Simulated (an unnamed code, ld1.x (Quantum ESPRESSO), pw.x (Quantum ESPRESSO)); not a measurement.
## From atom to crystal: TM potential for Hf (Z = 72)

hafnium, norm-conserving Troullier–Martins (Kleinman–Bylander form), made with ld1.x (Quantum ESPRESSO) 7.5 (LDA (PW92), scalar-relativistic). Core [Xe] 4f14, reference 5d2 6s1.75 6p0.25. Waves: 6s (bound): rc 2.65 bohr; 5d (bound): rc 2.35 bohr; 6p (bound): rc 3.35 bohr. Local part: the p channel. Core correction: none.

Crystal test: bcc Hf in pw.x 7.5, no spin, 13³ k-points, Fermi–Dirac smearing 0.01 Ry, cutoffs 40/160 Ry. The reference is all-electron LAPW (unnamed code) with the same functional, mesh and smearing; V0 and B0 come from Birch–Murnaghan fits to the pressures at five volumes. Errors are pseudo minus all-electron; Δ is the rms difference of the E(V) curves that follow from these fits, minima aligned, over ±6 % about the mean V0. Mesh and smearing are coarse, so the numbers serve the comparison and aren't converged zero-temperature values; the lattice is a test structure that the element need not adopt.

```csv
V (Å³/atom),P all-electron (GPa),P pseudo (GPa)
19.524,5.88,15.90
20.038,2.65,11.81
20.552,-0.24,8.14
21.066,-2.84,4.84
21.580,-5.17,1.87
```

All-electron: a0 = 3.449 Å (V0 = 20.51 Å³/atom), B0 = 110.4 GPa.

Pseudopotential: mean pressure error (GPa): +8.45. The pressure does not cross zero within the volumes sampled, so no fit is given. The largest radius (3.35 bohr) exceeds half the bond length (2.82 bohr), so the spheres overlap, which is one possible source of error among others. This is a poor potential for the solid.

Q: At the middle volume, how do free energy and pressure move when the wave cutoff is lowered (ecutrho kept at four times it)?

A:

| cutoff (Ry) | shift of F (meV/atom) | shift of P (GPa) |
| --- | --- | --- |
| 18 | +473.0 | -12.56 |
| 24 | +47.8 | -2.25 |
| 32 | +0.7 | -0.04 |

Input at the middle volume:

```
&control
  calculation='scf', prefix='x', pseudo_dir='./', outdir='./tmp', tstress=.true., disk_io='low'
/
&system
  ibrav=0, nat=1, ntyp=1, ecutwfc=40, ecutrho=160, nbnd=9,
  occupations='smearing', smearing='fd', degauss=0.01
/
&electrons
  conv_thr=1e-09, mixing_beta=0.4, electron_maxstep=70
/
ATOMIC_SPECIES
Hf 1.0 Hf.UPF
CELL_PARAMETERS angstrom
  -1.72556517 1.72556517 1.72556517
  1.72556517 -1.72556517 1.72556517
  1.72556517 1.72556517 -1.72556517
ATOMIC_POSITIONS crystal
Hf 0.0000 0.0000 0.0000
K_POINTS automatic
13 13 13 0 0 0
```

```bash
pw.x < Hf.scf.in > Hf.scf.out
```

Lines of the output:

```
Message from routine setup:
     using ibrav=0 with symmetry is DISCOURAGED, use correct ibrav instead
     lattice parameter (alat)  =       5.6480  a.u.
     unit-cell volume          =     138.6918 (a.u.)^3
     number of electrons       =         4.00
     number of Kohn-Sham states=            9
     kinetic-energy cutoff     =      40.0000  Ry
     charge density cutoff     =     160.0000  Ry
     scf convergence threshold =      1.0E-09
     Exchange-correlation= PW
     number of k points=    84  Fermi-Dirac smearing, width (Ry)=  0.0100
     iteration #  1     ecut=    40.00 Ry     beta= 0.40
     total energy              =      -6.15779699 Ry
     estimated scf accuracy    <       0.00505938 Ry
     iteration #  2     ecut=    40.00 Ry     beta= 0.40
     total energy              =      -6.15754658 Ry
     estimated scf accuracy    <       0.00131843 Ry
     iteration #  3     ecut=    40.00 Ry     beta= 0.40
     total energy              =      -6.15765353 Ry
     estimated scf accuracy    <       0.00000619 Ry
     iteration #  4     ecut=    40.00 Ry     beta= 0.40
     total energy              =      -6.15765414 Ry
     estimated scf accuracy    <       0.00000007 Ry
     iteration #  5     ecut=    40.00 Ry     beta= 0.40
     total energy              =      -6.15765417 Ry
     estimated scf accuracy    <       0.00000001 Ry
     iteration #  6     ecut=    40.00 Ry     beta= 0.40
     the Fermi energy is     9.1842 ev
!    total energy              =      -6.15765417 Ry
     estimated scf accuracy    <          1.0E-11 Ry
     smearing contrib. (-TS)   =      -0.00756848 Ry
     The total energy is F=E-TS. E is the sum of the following terms:
     one-electron contribution =       4.94827933 Ry
     hartree contribution      =       0.01019811 Ry
     xc contribution           =      -2.18024469 Ry
     ewald contribution        =      -8.92831844 Ry
     convergence has been achieved in   6 iterations
          total   stress  (Ry/bohr**3)                   (kbar)     P=       81.36
```

The run at the middle volume (84 k-points, 6 iterations) took about 4.4 s on one core of a shared host (Neoverse-V1, 32 threads, 247 GiB, load 20).
